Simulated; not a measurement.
Theory: DFT PBE, scalar-relativistic, plane waves, PAW. All cells share a 420 eV cutoff and Γ-centred k meshes spaced about 0.3 Å⁻¹ or finer (0.25 for metals, 2π included). These runs have no spin polarisation.

This relaxed Hf3TiO3 cell comes from a structure search over trial cells.

```cif
data_structure
_symmetry_space_group_name_H-M 'P4mm'
_symmetry_Int_Tables_number 99
_cell_length_a 4.2726
_cell_length_b 4.2726
_cell_length_c 5.1657
_cell_angle_alpha 90.000
_cell_angle_beta 90.000
_cell_angle_gamma 90.000
_cell_volume 94.30
loop_
_atom_site_label
_atom_site_type_symbol
_atom_site_symmetry_multiplicity
_atom_site_Wyckoff_symbol
_atom_site_fract_x
_atom_site_fract_y
_atom_site_fract_z
_atom_site_occupancy
Hf1 Hf 2 c 0.50000 0.00000 0.40541 1
Hf2 Hf 1 b 0.50000 0.50000 0.95202 1
Ti1 Ti 1 a 0.00000 0.00000 0.94327 1
O1 O 1 a 0.00000 0.00000 0.53227 1
O2 O 2 c 0.50000 0.00000 0.83649 1
```

Problem. Is this structure dynamically stable?

Solution. As far as tested, yes. The phonons at Γ show no imaginary mode. (Phonon run: 8×8×6 k mesh, Gaussian smearing of 0.10 eV.) After random moves of the atoms it relaxes back. Other q points weren't tested. The optical modes at Γ run from 125 to 465 cm⁻¹. Hf on a site of symmetry 2mm is surrounded by 3 O at 2.23 Å, 1 O at 2.94 Å, 6 Hf at 3.02–3.17 Å, 2 Ti at 3.20 Å and 2 Ti at 3.50 Å; around Hf on a site of symmetry 4mm lie 4 O at 2.22 Å, 4 Ti at 3.02 Å and 4 Hf at 3.17 Å; around Ti lie 5 O at 2.12–2.21 Å, 4 Hf at 3.02 Å, 1 O at 3.04 Å, 4 Hf at 3.20 Å and 4 Hf at 3.50 Å; O on a site of symmetry 4mm has 1 Ti at 2.12 Å and 4 Hf at 2.23 Å; 1 more site not described.

Spin–orbit coupling, which can matter for Hf, is left out. The cell is a metal run without spin; a magnetic state may lie lower. Phonons of metals hang on the k mesh and the smearing.

Wall time of the runs, where recorded: PBE cell relaxation (7 atoms), 5.9 min on one thread; PBE phonon run, 11 min on 3 threads. They ran on Intel Xeon at 2.5 GHz (Skylake/Cascade Lake). Launch command of the longer: `dft run input.yaml --threads 3 --pin off --max-ram 7680MiB --backend cpu --events-out ev --progress --plain --runs-dir out`. This isn't a like-for-like benchmark. The hosts were shared, so the times are rough. The program was a development build.
